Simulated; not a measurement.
# LaCuSeO, a strained cell with displaced atoms

```xyz
8
Lattice="3.9154 0.0324 0.0580 0.0324 4.0594 0.0216 0.1255 0.0467 9.1848" Properties=species:S:1:pos:R:3 pbc="T T T"
Cu    1.1409    2.8507    4.6659
Cu    3.1089    0.9796    4.6125
La    1.1032    0.7287    1.2686
La    2.9865    3.2061    7.9179
Se    1.2513    1.1757    5.9903
Se    2.9993    2.9600    2.9333
O     0.9673    3.2319    8.9544
O     3.0658    1.3544    9.2268
```

The numbers come from plane-wave PAW DFT: r2SCAN, with U_eff = 1.41 eV on Cu d (all-electron-ortho-atomic projectors), no spin polarisation, 500 eV, 5×5×2 (shifted by 0.5, 0, 0.5 steps) k points, fermi-dirac occupations (width 0.1 eV). Nothing was relaxed.

Is the cell too large or too small?

The pressure is 5.2 GPa (compression positive), so with the atoms held at these fractions the cell would first expand; the forces are large, so a full relaxation may end otherwise. The principal stresses 1.1, 5.4, 9.0 GPa differ, so its shape would change too.

Describe some of the short contacts.

Cu–Se at 2.14 Å: least valence density 0.73 e/Å³ and ELF 0.38 there. La–O at 2.19 Å: least valence density 0.67 e/Å³ and ELF 0.29 there. O–O at 2.64 Å: least valence density 0.15 e/Å³ and ELF 0.05 there, a closed-shell (ionic or weak) contact. Both are smooth PAW fields, read partly inside the augmentation spheres.

Metal or insulator? Give the gap.

The gap on the k mesh is 2.35 eV; the mesh may miss the band edges, so the true gap of this level can be smaller.

Where is the largest force?

The largest is on Se5: 2.68 eV/Å, components (-0.83, -1.94, 1.65). It makes 159° with the line to a nearest neighbour, Cu1 at 2.14 Å, pointing away from it.

Origin: a strained cell with displaced atoms, so it need not be a known compound. Caveats: an odd or shifted mesh can miss the band edges, so this level's true gap may be smaller; atoms or cell far from equilibrium.

Time and hardware: the run behind this (8 atoms in its input) needed 42 s of wall time on one thread (processor not recorded). The program was a development build.
